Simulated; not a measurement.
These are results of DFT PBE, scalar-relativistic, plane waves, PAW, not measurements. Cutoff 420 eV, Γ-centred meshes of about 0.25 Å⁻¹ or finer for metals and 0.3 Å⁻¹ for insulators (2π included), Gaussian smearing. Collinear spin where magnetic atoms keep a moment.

Relaxed structures of SiO3, with energies over the first row. Coordination counts O atoms around Si (those within 1.25 times the shortest such distance or 1.15 times the sum of covalent radii).

```
#              form                sites  V (Å³/atom)  coordination  ΔE (meV/atom)                             moments
1              Ama2  Si 4b; O 4b, 4b, 4a         13.6          Si 5              0                          no moments
2  ReO3 type, Pm-3m          Si 1a; O 3d         10.5          Si 6            134  ferromagnetic moments up to 0.4 μB
```

A further structure, relaxed alike (ferromagnetic moments up to 0.5 μB):

```
Si O
1.0
    -2.62198    2.62198    3.86789
     2.62198   -2.62198    3.86789
     2.62198    2.62198   -3.86789
Si O
2 6
Direct
  0.25000 0.75000 0.50000
  0.00000 0.00000 0.00000
  0.42160 0.42160 0.00000
  0.57840 0.57840 0.00000
  0.12198 0.86924 0.74726
  0.12198 0.37472 0.25274
  0.13076 0.87802 0.25274
  0.62528 0.87802 0.74726
```

Problem. Where does it fall in the ranking, and at what energy?

Solution. It is the lowest, 497 meV/atom below row 1, with space group I-4m2 (No. 119) and 13.3 Å³/atom. Counting O atoms around Si, this cell has Si 4 and row 1 has Si 5. This cell and row 1 both hold O–O pairs. Si on its first site has 4 O at 1.63 Å; around Si on its second site lie 4 O at 1.63 Å; around O on a site of symmetry 2mm lies 1 O at 1.21 Å; O on a site of symmetry m has 2 Si at 1.63 Å.

Weakly bound directions are ill-defined at this level, which has no dispersion term (Ama2), and this can change margins and order among such cells. Another magnetic order may lie lower. The further cell has imaginary phonons (to 41i cm⁻¹), so it is a saddle point at this level. A kick in its own cell came back all the same. Other cells relaxed within their symmetry can be saddle points. The part of the Crystallography Open Database at hand lists SiO3 in space group No. 2, which no cell shown has. Some candidate types were left out of the draw beforehand, so a known form may be missing.

Wall times, where recorded: PBE cell relaxation (3 runs, 4 to 8 atoms), 14 s to 2 min each on one thread; PBE phonon run, 15 min on 3 threads. They ran on AMD EPYC 9R45 (Zen 5). Launch command of the longest: `dft run input.yaml --threads 3 --pin off --max-ram 7680MiB --backend cpu --events-out ev --progress --plain --runs-dir out`. This isn't a like-for-like benchmark. The hosts were shared, and the program was a development build.
